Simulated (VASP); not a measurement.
# Mo (Cmmm) in VASP: electric field gradients with PBE

Aim: the electric field gradients of Mo with PBE.

Everything below comes from runs of VASP 6.6.1. Logs are shortened: lines on timing, memory, paths and dates and some standing lists are left out, and cuts for length are marked.

### 1 The cell of the first run

Symmetry: Cmmm, No. 65, orthorhombic system. The conventional cell has a = 3.629 Å, b = 3.739 Å, c = 2.605 Å, α = 90.00°, β = 90.00°, γ = 90.00°. Mo (site symmetry mmm) is surrounded by 6 Mo at 2.60 to 2.61 Å.

This isn't the form of Mo at room conditions, which is bcc.

### 2 Electric field gradients, PBE (xy shear strain of +3 %, PAW files)

File INCAR:

```
PREC = Accurate
ENCUT = 520
EDIFF = 1E-8
ISMEAR = -1
SIGMA = 0.03
LREAL = F
LASPH = T
NELM = 100
ALGO = Normal
ISIF = 2
LWAVE = F
LCHARG = F
GGA = PE
LEFG = T
NBANDS = 13
```

File KPOINTS:

```
regular mesh
0
Gamma
  12 12 12
```

File POSCAR:

```
Mo
1.0
    2.6048782482      0.0390731737      0.0000000000
    0.0390731737      2.6048782482      0.0000000000
    0.0000000000      0.0000000000      2.6048782482
Mo
1
Direct
    0.0000000000      0.0000000000      0.0000000000
```

Potentials or basis: VASP PAW PBE potentials, release 64 (Mo_sv).

Started as:

```console
$ cat potpaw_PBE.64/Mo_sv/POTCAR > POTCAR
$ mpirun -np 1 vasp_std > vasp.out
```

OUTCAR:

```text
PREC = Accurate
   ENCUT = 520
   EDIFF = 1E-8
   ISMEAR = -1
   LREAL = F
   LASPH = T
   NELM = 100
   ISIF = 2
   GGA = PE

 ion  position               nearest neighbor table
   1  0.000  0.000  0.000-

  LATTYP: Found a base centered orthorhombic cell.
 ALAT       =     3.6285963348
 B/A-ratio  =     1.0304568528
 C/A-ratio  =     0.7178749048

  Lattice vectors:

 A1 = (  -0.0390731737,  -2.6048782482,   0.0000000000)
 A2 = (   2.6048782482,   0.0390731737,   0.0000000000)
 A3 = (   0.0000000000,   0.0000000000,   2.6048782482)

Analysis of symmetry for initial positions (statically):
=====================================================================
 Subroutine PRICEL returns:
 Original cell was already a primitive cell.

 Routine SETGRP: Setting up the symmetry group for a
 base centered orthorhombic supercell.

 Subroutine GETGRP returns: Found  8 space group operations
 (whereof  8 operations were pure point group operations)
 out of a pool of  8 trial point group operations.

The static configuration has the point symmetry D_2h.

Analysis of symmetry for dynamics (positions and initial velocities):
=====================================================================
 Subroutine PRICEL returns:
 Original cell was already a primitive cell.

 Routine SETGRP: Setting up the symmetry group for a
 base centered orthorhombic supercell.

 Subroutine GETGRP returns: Found  8 space group operations
 (whereof  8 operations were pure point group operations)
 out of a pool of  8 trial point group operations.

The dynamic configuration has the point symmetry D_2h.

 Subroutine INISYM returns: Found  8 space group operations
 (whereof  8 operations are pure point group operations),
 and found     1 'primitive' translations

----------------------------------------------------------------------------------------

                                     Primitive cell

  volume of cell :      17.6711

  direct lattice vectors                    reciprocal lattice vectors
     2.604878248  0.039073174  0.000000000     0.383981498 -0.005759722  0.000000000
     0.039073174  2.604878248  0.000000000    -0.005759722  0.383981498  0.000000000
     0.000000000  0.000000000  2.604878248     0.000000000  0.000000000  0.383895102

  length of vectors
     2.605171281  2.605171281  2.604878248     0.384024693  0.384024693  0.383895102

  position of ions in fractional coordinates (direct lattice)
     0.000000000  0.000000000  0.000000000

  ion indices of the primitive-cell ions
   primitive index   ion index
                 1           1

----------------------------------------------------------------------------------------

 KPOINTS: regular mesh

Automatic generation of k-mesh.
 Grid dimensions read from file:
 generate k-points for:   12   12   12

 Generating k-lattice:

  Cartesian coordinates                     Fractional coordinates (reciprocal lattice)
     0.031998458 -0.000479977  0.000000000     0.083333333  0.000000000  0.000000000
    -0.000479977  0.031998458  0.000000000     0.000000000  0.083333333  0.000000000
     0.000000000  0.000000000  0.031991258     0.000000000  0.000000000  0.083333333

  Length of vectors
     0.032002058  0.032002058  0.031991258

  Shift w.r.t. Gamma in fractional coordinates (k-lattice)
     0.000000000  0.000000000  0.000000000

 Subroutine IBZKPT returns following result:
 ===========================================

 Found    301 irreducible k-points:

 Following reciprocal coordinates:
            Coordinates               Weight
  0.000000  0.000000  0.000000      1.000000
  0.083333 -0.000000  0.000000      4.000000
  0.166667 -0.000000  0.000000      4.000000
  0.250000 -0.000000  0.000000      4.000000
  0.333333 -0.000000  0.000000      4.000000
  0.416667 -0.000000  0.000000      4.000000
[... 16 lines left out ...]
  0.500000  0.166667  0.000000      4.000000
 -0.416667  0.166667  0.000000      4.000000
 [... further k-points ...]
   k-points           NKPTS =    301   k-points in BZ     NKDIM =    301   number of bands    NBANDS=     13
   number of dos      NEDOS =    301   number of ions     NIONS =      1
   total plane-waves  NPLWV =   8000
   dimension x,y,z NGX =    20 NGY =   20 NGZ =   20
   dimension x,y,z NGXF=    40 NGYF=   40 NGZF=   40
   ions per type =               1
   NGX,Y,Z   is equivalent  to a cutoff of  12.76, 12.76, 12.76 a.u.
   NGXF,Y,Z  is equivalent  to a cutoff of  25.53, 25.53, 25.53 a.u.
 SYSTEM =  unknown system
   PREC   = accura    normal or accurate (medium, high low for compatibility)
   ISTART =      0    job   : 0-new  1-cont  2-samecut
   ICHARG =      2    charge: 1-file 2-atom 10-const
   ISPIN  =      1    spin polarized calculation?
   LNONCOLLINEAR =      F non collinear calculations
   LSORBIT =      F    spin-orbit coupling
   LASPH  =      T    aspherical Exc in radial PAW
   ENCUT  =  520.0 eV  38.22 Ry    6.18 a.u.   4.84  4.84  4.84*2*pi/ulx,y,z
   NELM   =    100;   NELMIN=  2; NELMDL= -5     # of ELM steps
   EDIFF  = 0.1E-07   stopping-criterion for ELM
   LREAL  =      F    real-space projection
   EDIFFG = 0.1E-06   stopping-criterion for IOM
   NSW    =      0    number of steps for IOM
   IBRION =     -1    ionic relax: 0-MD 1-quasi-New 2-CG
   NFREE  =      0    steps in history (QN), initial steepest desc. (CG)
   ISIF   =      2    stress and relaxation
   ISYM   =      2    0-nonsym 1-usesym 2-fastsym
   POTIM  = 0.5000    time-step for ionic-motion
   TEBEG  =    0.0;   TEEND  =   0.0 temperature during run
   PSTRESS=    0.0 pullay stress
   NELECT =      14.0000    total number of electrons
   NUPDOWN=      -1.0000    fix difference up-down
   EMIN   =  10.00;   EMAX   =-10.00  energy-range for DOS
   EFERMI =   0.00;   METHOD = LEGACY
   ISMEAR =    -1;   SIGMA  =   0.03  broadening in eV -4-tet -1-fermi 0-gaus
   EFERMI_NEDOS =   21; number of points for ismear=-14 and -15
   IALGO  =     38    algorithm
   IMIX   =      4    mixing-type and parameters
     AMIX     =   0.40;   BMIX     =  1.00
     AMIX_MAG =   1.60;   BMIX_MAG =  1.00
  volume/ion in A,a.u.               =      17.67       119.25
  Fermi-wavevector in a.u.,A,eV,Ry     =   1.514826  2.862605 31.221246  2.294697
  Thomas-Fermi vector in A             =   2.624431
   LORBIT       =      0    0 simple, 1 ext, 2 COOP (PROOUT), +10 PAW based schemes
   GGA     = PE    functional components
   LHFCALC =     F    Hartree Fock is set to
   AEXX    =    0.0000 exact exchange contribution
   IVDW    =     0    specifies the selected vdW correction
   LEPSILON=     F    determine dielectric tensor
   LRPA    =     F    only Hartree local field effects (RPA)
 non-spin polarized calculation
  energy-cutoff  :      520.00
  volume of cell :       17.67
 maximum number of plane-waves:       491
   NGX =  9   NGY =  9   NGZ =  9

 number of electron      13.9999996 magnetization

 Free energy of the ion-electron system (eV)
  ---------------------------------------------------
  ext. energy  EPLUGINS =         0.00000000
  ---------------------------------------------------
  free energy    TOTEN  =        -9.79616934 eV

  energy without entropy =       -9.79375430  energy(sigma->0) =       -9.79496182

 E-fermi :  10.5474     XC(G=0): -12.5690

 val. band max:       10.5158848895   @ k =   0.2500   0.1667   0.3333
 cond. band min:      10.5558535561   @ k =  -0.4167   0.1667   0.3333
 fundamental gap:      0.0399686666
 Fermi energy:        10.5473592108

 k-point     1 :       0.0000    0.0000    0.0000
  band No.  band energies     occupation
      1     -50.5084      2.00000
      2     -23.8122      2.00000
      3     -23.7939      2.00000
      4     -23.7753      2.00000
      5       4.1538      2.00000
      6       6.4745      2.00000
      7       6.4849      2.00000
      8      14.3669      0.00000
      9      14.3769      0.00000
     10      14.4323      0.00000
     11      25.8076      0.00000
     12      26.0466      0.00000
     13      26.2938      0.00000

 k-point     2 :       0.0833   -0.0000    0.0000
  band No.  band energies     occupation
      1     -50.4957      2.00000
      2     -23.9006      2.00000
      3     -23.7851      2.00000
      4     -23.7823      2.00000
      5       4.3626      2.00000
      6       6.5299      2.00000
      7       6.7183      2.00000
      8      14.0923      0.00000
      9      14.1097      0.00000
     10      14.4234      0.00000
     11      24.9969      0.00000
     12      26.4693      0.00000
     13      26.4868      0.00000

 k-point     3 :       0.1667   -0.0000    0.0000
  band No.  band energies     occupation
      1     -50.4608      2.00000
      2     -24.1773      2.00000
      3     -23.7608      2.00000
      4     -23.7604      2.00000
      5       4.8998      2.00000
      6       6.6780      2.00000
      7       7.4332      2.00000
      8      13.3963      0.00000
      9      13.4097      0.00000
     10      14.4778      0.00000
     11      23.0514      0.00000
     12      27.5465      0.00000
     13      27.5539      0.00000
[... 305 lines left out ...]
 k-point    23 :       0.5000    0.1667    0.0000
  band No.  band energies     occupation
      1     -50.2691      2.00000
      2     -25.1909      2.00000
      3     -24.0227      2.00000
      4     -23.6288      2.00000
      5       7.5023      2.00000
      6       8.2024      2.00000
      7       8.7369      2.00000
      8      11.3860      0.00000
      9      13.5068      0.00000
     10      13.8682      0.00000
     11      19.5223      0.00000
     12      25.9512      0.00000
     13      28.8959      0.00000

 k-point    24 :      -0.4167    0.1667    0.0000
  band No.  band energies     occupation
      1     -50.2820      2.00000
      2     -25.1031      2.00000
      3     -24.0352      2.00000
      4     -23.6375      2.00000
      5       7.3000      2.00000
      6       8.0246      2.00000
      7       9.0911      2.00000
      8      11.5418      0.00000
      9      13.0423      0.00000
     10      13.8295      0.00000
     11      19.7501      0.00000
     12      25.9716      0.00000
     13      27.8733      0.00000

 [... further k-points ...]

------------------------ aborting loop because EDIFF is reached ----------------------------------------

  FORCE on cell =-STRESS in cart. coord.  units (eV):
  Direction    XX          YY          ZZ          XY          YZ          ZX
  --------------------------------------------------------------------------------------
  -------------------------------------------------------------------------------------
  Total        0.0303796      0.0303796      0.0531777      0.3768015      0.0000000      0.0000000
  in kB        2.7544113      2.7544113      4.8214261     34.1632041      0.0000000      0.0000000
  external PRESSURE =       3.4434162 kB  Pullay stress =       0.0000000 kB

 VOLUME and BASIS-vectors are now :
 -----------------------------------------------------------------------------
  energy-cutoff  :      520.00
  volume of cell :       17.67
      direct lattice vectors                 reciprocal lattice vectors
     2.604878248  0.039073174  0.000000000     0.383981498 -0.005759722  0.000000000
     0.039073174  2.604878248  0.000000000    -0.005759722  0.383981498  0.000000000
     0.000000000  0.000000000  2.604878248     0.000000000  0.000000000  0.383895102

 POSITION                                       TOTAL-FORCE (eV/Angst)
 -----------------------------------------------------------------------------------
      0.00000      0.00000      0.00000        -0.000000      0.000000      0.000000
 -----------------------------------------------------------------------------------
    total drift:                               -0.000000      0.000000      0.000000

  FREE ENERGIE OF THE ION-ELECTRON SYSTEM (eV)
  ---------------------------------------------------
  free  energy   TOTEN  =        -9.7961693398 eV

  energy  without entropy=       -9.7937543048  energy(sigma->0) =       -9.79496182

 Electric field gradients (V/A^2)
---------------------------------------------------------------------
 ion       V_xx      V_yy      V_zz      V_xy      V_xz      V_yz
---------------------------------------------------------------------
   1      -0.143    -0.143     0.285    -2.299    -0.000     0.000
---------------------------------------------------------------------

 Electric field gradients after diagonalization (V/A^2)
 (convention: |V_zz| > |V_xx| > |V_yy|)
----------------------------------------------------------------------
 ion       V_xx      V_yy      V_zz     asymmetry (V_yy - V_xx)/ V_zz
----------------------------------------------------------------------
   1       2.156     0.285    -2.441       0.766
----------------------------------------------------------------------

           NMR quadrupolar parameters

 Cq : quadrupolar parameter    Cq=e*Q*V_zz/h
 eta: asymmetry parameters     (V_yy - V_xx)/ V_zz
 Q  : nuclear electric quadrupole moment in mb (millibarn)
----------------------------------------------------------------------
 ion       Cq(MHz)       eta       Q (mb)
----------------------------------------------------------------------
   1      -0.006       0.766       1.000
----------------------------------------------------------------------
```

Run time: 43 s. Hardware: 1 thread of Intel Xeon Platinum 8259CL at 2.50GHz (Skylake/Cascade Lake), shared host; peak memory 0.17 GiB.

Results:

```
Free energy            : -9.7962 eV
Pressure               : 0.3 GPa
Band gap on the k mesh : none (metal or under the smearing width)
```

Electric field gradients, principal values (V/Å²):
| atom | Vxx | Vyy | Vzz |
| --- | --- | --- | --- |
| 1 Mo | 0.285 | 2.156 | -2.441 |
